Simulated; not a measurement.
# How the vibrations of WSO change with volume

Level of theory: DFT PBE+D3(BJ), scalar-relativistic, plane waves, PAW. Settings: 420 eV plane-wave cutoff, Γ-centred 12×12×12 mesh, fixed occupations. No spin polarisation. Phonons by linear response, acoustic sum rule imposed.

The cell, relaxed at this level:
```cif
data_structure
_symmetry_space_group_name_H-M 'P 1'
_symmetry_Int_Tables_number 1
_cell_length_a 5.7774
_cell_length_b 5.7774
_cell_length_c 5.7774
_cell_angle_alpha 29.922
_cell_angle_beta 29.922
_cell_angle_gamma 29.922
_cell_volume 42.50
loop_
_atom_site_label
_atom_site_type_symbol
_atom_site_fract_x
_atom_site_fract_y
_atom_site_fract_z
_atom_site_occupancy
W1 W 0.99022 0.99022 0.99022 1
S1 S 0.75564 0.75564 0.75564 1
O1 O 0.58544 0.58544 0.58544 1
```

The cell was built by swapping an element in a database structure (itself possibly hypothetical) and relaxing; it need not be the stable form of this composition. Spin–orbit coupling is left out, which matters for heavy elements.

Cells at 0.98 and 1.02 times the equilibrium volume were relaxed in shape and atoms as far as symmetry leaves them free; γ = −d ln ν / d ln V, modes matched by rank.

(1) Give the optical frequencies at Γ without the LO field (cm⁻¹) at the three volumes and the mode Grüneisen parameters.

(2) What pressures hold the two strained cells, and what bulk modulus follows?

(3) How does the gap respond?

(4) And the dielectric constants (a third of the trace)?

Results:

(1)
| 0.98 V | V | 1.02 V | γ | degeneracy |
| --- | --- | --- | --- | --- |
| 331 | 328 | 326 | 0.34 | 2 |
| 456 | 452 | 449 | 0.38 | 2 |
| 473 | 468 | 464 | 0.44 | 1 |
| 613 | 610 | 608 | 0.18 | 1 |

(2) 1.29 GPa at 0.98 V and -0.98 GPa at 1.02 V, so B = −dP/d ln V ≈ 57 GPa.

(3) It is 1.24, 1.26 and 1.28 eV at 0.98, 1 and 1.02 V: dE_g/d ln V = 1.2 eV.

(4) ε∞: 10.32, 10.11, 9.90; ε0: 11.6, 11.4, 11.2, in order of rising volume.

Wall times, where recorded: PBE+D3(BJ) cell relaxation (3 atoms), 77 s; PBE+D3(BJ) fixed-volume relaxation (2 runs, 3 atoms), 78 to 82 s each; PBE+D3(BJ) phonon run (3 runs), 7.2 to 7.5 min each. They ran on one thread (processor not recorded). The times give a sense of scale, and aren't a controlled comparison. The program was a development build.
